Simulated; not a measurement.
Method: DFT PBE, scalar-relativistic, plane waves, PAW. Each cell gets a short relaxation within its symmetry: 420 eV, a coarse mesh through Γ, smearing of 0.2 eV, at most 16 steps to 0.08 eV/Å and 0.8 GPa. No spin polarisation. Energies are free energies per atom, good to about 0.1 eV/atom between metallic cells, end volumes are rough, and groups of ends are read at 0.1 Å.

Two unrelaxed guesses for Be3Te4:

A.

Space group P-62m (No. 189). a = 6.531 Å, b = 6.531 Å, c = 5.026 Å, α = 90.00°, β = 90.00°, γ = 120.00°
| atom | site | symmetry | x | y | z |
| --- | --- | --- | --- | --- | --- |
| Be | 2c | -6.. | 0.3333 | 0.6667 | 0.0000 |
| Be | 1a | -62m | 0.0000 | 0.0000 | 0.0000 |
| Te | 3f | m2m | 0.6365 | 0.0000 | 0.0000 |
| Te | 1b | -62m | 0.0000 | 0.0000 | 0.5000 |

B.

Space group R3:H (No. 146). a = 7.236 Å, b = 7.236 Å, c = 10.731 Å, α = 90.00°, β = 90.00°, γ = 120.00°
```json
{"atom": "Be", "site": "9b", "symmetry": "1", "x": "0.9963", "y": "0.5289", "z": "0.2506"}
{"atom": "Te", "site": "3a", "symmetry": "3.", "x": "0.3333", "y": "0.6667", "z": "0.6262"}
{"atom": "Te", "site": "9b", "symmetry": "1", "x": "0.0911", "y": "0.6046", "z": "0.9647"}
```

Question: Does the order of the two change on relaxation?

Answer: As given, A is lower by 0.66 eV/atom. Relaxed, B is lower by 0.29 eV/atom, so the order turns round. A goes from P-62m at 26.5 Å³/atom to P-62m at 33.9 Å³/atom and gains 0.32 eV/atom. B goes from R3 at 23.2 Å³/atom to R3m at 24.7 Å³/atom and gains 1.27 eV/atom. The closest pair in A goes from Be–Te at 2.09 Å to Be–Te at 2.32 Å. The closest pair in B goes from Be–Te at 1.98 Å to Be–Te at 2.41 Å. At the end: counting Te atoms around Be (those within 1.25 times the shortest such distance or 1.15 times the sum of covalent radii; a plus sign parts nearer from farther groups; a slash parts the counts of unlike sites), A has Be 3/3+2 and B has Be 4.

Spin–orbit coupling, which can matter for Te, is left out.

Of two of the runs behind this (PBE cell relaxation; inputs of 7 atoms), the shorter took 19 s of wall time and the longer 28 s, on one thread of AMD EPYC 7R43 (Zen 3). Launch command: `dft run input.yaml --threads 1 --pin off --max-ram 2560MiB --backend cpu --events-out ev --progress --plain --runs-dir out`. The hosts were shared, and the program was a development build.
